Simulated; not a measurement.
input.yaml

```yaml
crystal:
  lattice:
    - [6.2246889279, 0.0, 0.0]
    - [0.0, 6.2246889279, 0.0]
    - [0.0, 0.0, 6.2246889279]
  atoms:
    - { symbol: Bi, position: [0.0, 1.0, 1.0] }
    - { symbol: Bi, position: [0.5, 0.5, 0.5] }
    - { symbol: Bi, position: [0.25, 0.0, 0.5] }
    - { symbol: Bi, position: [0.75, 1.0, 0.5] }
    - { symbol: Bi, position: [0.5, 0.25, 0.0] }
    - { symbol: Bi, position: [0.5, 0.75, 0.0] }
    - { symbol: Bi, position: [0.0, 0.5, 0.25] }
    - { symbol: Bi, position: [0.0, 0.5, 0.75] }
hamiltonian:
  xc: lda
  pseudopotentials:
    kind: paw
    paw:
      Bi: "pseudopotentials/Bi.paw"
basis:
  ecutwfc: 420
  fft_grid_basis: typed
kpoints:
  mp_grid: { grid: [6, 6, 6], shift: [0, 0, 0] }
magnetization:
  spin_polarized: false
scf:
  occupations: { method: fermi_dirac, width: 0.1 }
```

Terminal output

```
Warning: the record states the generating functional pbe (its physics header spells it `PBE`), which answers neither for hamiltonian.xc's functional nor for the lda family's — results may be inconsistent (PPs are generated against a specific XC)
Engine: dft, x86_64-unknown-linux-gnu
Pseudopotentials: kind: paw
Pseudopotential: Bi, paw, valence charge 15, recommended cutoff 420 eV (normal) 
Functional definition: SPW92
  exchange = slater_x
  correlation = pw_c
Crystal: 8 atoms, lattice volume = 241.186 Å³
Basis set: ecut = 420 eV, 4729 PW (Γ)
Bands: 68, of which v1, the nominal top of the filled ones, is band 60 counted from 1 (59 counted from 0)
Symmetry: 48 space group operations
Space group: Pm-3n (ITA 223), of the structure as read, at distance tolerance 6.2e-5 Å
k-points: 20 of 216
Non-local potential: Bi, projectors of the file, l = 0: 2, l = 1: 2, l = 2: 2, l = 3: 2
PAW form: soft (Blöchl's): semilocal exchange-correlation on the pseudo side does not see the compensation charge
PAW frozen core: Bi, regenerated for the run's functional, and the local potential with it (the file was generated under x = pbe(κ = 0.804, μ = 0.2195149727645171), c = pbe(β = 0.06672455060314922))
PAW one-centre angular grid: Bi, 590 points (default); XC on 64 Gauss nodes
Initial density: superposition of atomic densities (neutral atoms: chi_scale 0, normalization atom), corrected by the library's trained network
Initial wavefunctions: pseudopotential atomic-orbital guess
Functional: x = slater, c = lda
SCF iter   1: F=—  HF=-96685.065989 eV  |F-HF|=—  |Δ(HF+E_count)|=         —  Δρ=3.50e-3  dr2=1.87e-2  ethr=1.77e-3  ⟨swp⟩=6.4  Hψ=5118  notcnv=0
SCF iter   2: F=—  HF=-96685.065806 eV  |F-HF|=—  |Δ(HF+E_count)|=   1.83e-4  Δρ=1.92e-3  dr2=6.50e-3  ethr=1.56e-5  ⟨swp⟩=2.0  Hψ=2041  notcnv=0
SCF iter   3: F=—  HF=-96685.064162 eV  |F-HF|=—  |Δ(HF+E_count)|=   1.64e-3  Δρ=2.74e-4  dr2=3.06e-4  ethr=5.42e-6  ⟨swp⟩=2.2  Hψ=1936  notcnv=0
SCF iter   4: F=—  HF=-96685.064085 eV  |F-HF|=—  |Δ(HF+E_count)|=   7.69e-5  Δρ=4.33e-5  dr2=3.85e-6  ethr=2.55e-7  ⟨swp⟩=2.8  Hψ=2670  notcnv=0
SCF iter   5: F=—  HF=-96685.064001 eV  |F-HF|=—  |Δ(HF+E_count)|=   8.34e-5  Δρ=1.23e-5  dr2=5.31e-7  ethr=3.21e-9  ⟨swp⟩=3.0  Hψ=2739  notcnv=0
SCF iter   6: F=-96685.064001 eV  HF=-96685.064001 eV  |F-HF|=1.60e-9  |Δ(HF+E_count)|=   1.19e-7  Δρ=2.93e-6  dr2=2.21e-8  ethr=8.33e-11  ⟨swp⟩=3.0  Hψ=3043  notcnv=0
SCF 1 converged in 6 iterations: F = -96685.064001 eV  dr2 = 2.21e-8
SCF converged after 6 iterations
Free energy (F): -96685.064001 eV
Harris-Foulkes:  -96685.064001 eV  (|F-HF|=1.60e-9)
Internal energy: -96684.854005 eV  (E = F + TS)
E sigma→0 (E₀):  -96684.959003 eV
Entropy (-TS):   -0.209997 eV (-26.250 meV/atom)
Fermi energy:    12.008337 eV
--- Per-component energies (eV) ---
  E_band       = -632.668135
  E_kinetic    = 2429.646428
  E_local      = -11092.205157  (includes V_loc(G=0)·N_el)
  E_nonlocal   = 4510.372065
  E_hartree    = 3496.659052
  E_xc         = -1208.778825
  E_vxc        = -1163.075188  (∫ρ·V_xc dr)
  E_paw        = -82821.109272  (= ΣΔE_a)
  E_vpaw       = -2310.724846  (= ΣTr[D̂ρ^β])
  E_aug_tail   = -0.004168  (compensation charges beyond the density's cutoff)
  E_ewald      = -11999.395049
  E_core_change = -0.039079  (= ΣΔE_core)
  E_smearing   = -0.209997  (= −TS)
  E_closure    = -0.000000  (closes the sum)
  Σ components = -96685.064001   (vs F -96685.064001, Δ=0.00e0)
```

The run behind this (8 atoms in its input) took 10 s (wall time) on 2 threads (processor not recorded). The program was a development build.
